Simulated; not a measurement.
## Two states of Na2Ti2Sb2O

```
Sb Na Ti O
1.0
    -0.02193    4.27423    0.20121
     4.27398   -0.02193   -0.00455
     2.13510    1.72500   -7.99460
Sb Na Ti O
2 2 2 1
Direct
  0.11561 0.11861 0.76671
  0.85664 0.87769 0.23534
  0.33399 0.32702 0.35036
  0.67931 0.70405 0.63259
  0.50461 0.00588 0.99135
  0.99884 0.50315 0.01652
  0.47678 0.54780 0.99817
```

Level: PBE, with U_eff = 3.33 eV on Ti d (all-electron-ortho-atomic projectors); 420 eV; 4×4×3 (shifted by 0.5, 0, 0.5 steps) mesh; fermi-dirac occupations (width 0.1 eV); the program, fixed geometry.

State A: Ti5 up, Ti6 down (collinear spin). State B: Ti5 up, Ti6 up (collinear spin).

Problem. Which state is lower, and how do they differ?

Solution. State B is lower by 9.9 meV an atom at zero smearing. So small a gap isn't resolved on this mesh where a state is a metal.

```json
{"state": "A", "free energy (meV/atom)": "10.4", "largest moment in a small sphere (μB)": "0.64", "net moment (μB/cell)": "0.02", "gap on mesh (eV)": "0.14", "pressure (GPa)": "4.9", "largest force (eV/Å)": "1.98"}
{"state": "B", "free energy (meV/atom)": "0.0", "largest moment in a small sphere (μB)": "0.79", "net moment (μB/cell)": "2.04", "gap on mesh (eV)": "metal", "pressure (GPa)": "4.8", "largest force (eV/Å)": "1.96"}
```

Origin: a strained cell with displaced atoms, so it need not be a known compound. Caveats: the k mesh is coarse if the cell is a metal; atoms or cell far from equilibrium; the gap is not wide against the smearing.

Of two timed runs behind this (inputs of 7 atoms), the shorter took 2.8 min of wall time and the longer 3.6 min, on one thread (processor not recorded). The program was a development build.
